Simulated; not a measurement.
Sn started on a Ga site in zincblende GaP, 64 atoms, charge +1

All numbers come from an electronic-structure code (PAW, plane waves, no spin–orbit coupling) at the single k point (¼, ¼, ¼) without its symmetry partners. The atoms were relaxed with PBEsol in a fixed cell; other functionals are single points on those atoms unless said otherwise. The valence top and gap of the host come from its small cell on a dense mesh, with the band extrema sought between the mesh points, lined up by the mean potential, PBEsol gap 1.45 eV, HSE06 gap 2.24 eV. The charge correction uses an assumed dielectric constant of 11.1.

Cell: a = 10.877 Å, b = 10.877 Å, c = 10.877 Å, α = 90.00°, β = 90.00°, γ = 90.00°.

Nearest atoms after relaxation, from the placed atom (for vacancies from the middle of the vacant sites): P at 2.49 Å, P at 2.49 Å, P at 2.49 Å, P at 2.49 Å.

Chemical potentials μ are those of reference phases of the elements at zero temperature by the same functional (the usual solids, diamond for C, grey Sn, and the molecules H2, N2, O2, F2, Cl2, Br2 and S8).

| functional | E(defect) − E(host) − Σ nμ + q·E_VBM (eV) | monopole (eV) | alignment (eV) | formation energy at E_F = VBM (eV) | moment (μB) | wall time, shared host |
| --- | --- | --- | --- | --- | --- | --- |
| PBEsol | 0.23 | 0.17 | 0.05 | 0.45 | 0 (no spin) | 47 s (relaxation) |

Q: Estimate the formation energy and moment that HSE06 gives on these atoms.

A: 0.28 eV at E_F = VBM (0.05 eV before the monopole term 0.17 eV and the alignment 0.06 eV), moment 0 (no spin).

Q: How does the monopole term follow by hand for this cubic cell?

A: q²·α·e²/(4πε₀)/(2εL) with the Madelung constant α = 2.837 and e²/4πε₀ = 14.40 eV·Å: 1 × 2.837 × 14.40 / (2 × 11.1 × 10.877) = 0.17 eV.

HSE06 one-electron levels near the gap (the ten most localised at most), from the host's valence top, not corrected for the charge's images:

```
level (eV)  spin  filling  atoms sharing it  element of the atom with most weight
     -0.23  both     2.00              51.5                                spread
     -0.23  both     2.00              51.5                                spread
      2.51  both     0.00              36.4                                spread
```

All elements are taken at their own reference at once; growth conditions shift these energies, within the limits that competing phases set.

One k point and a cell of this size can leave errors of several tenths of an eV in such numbers.
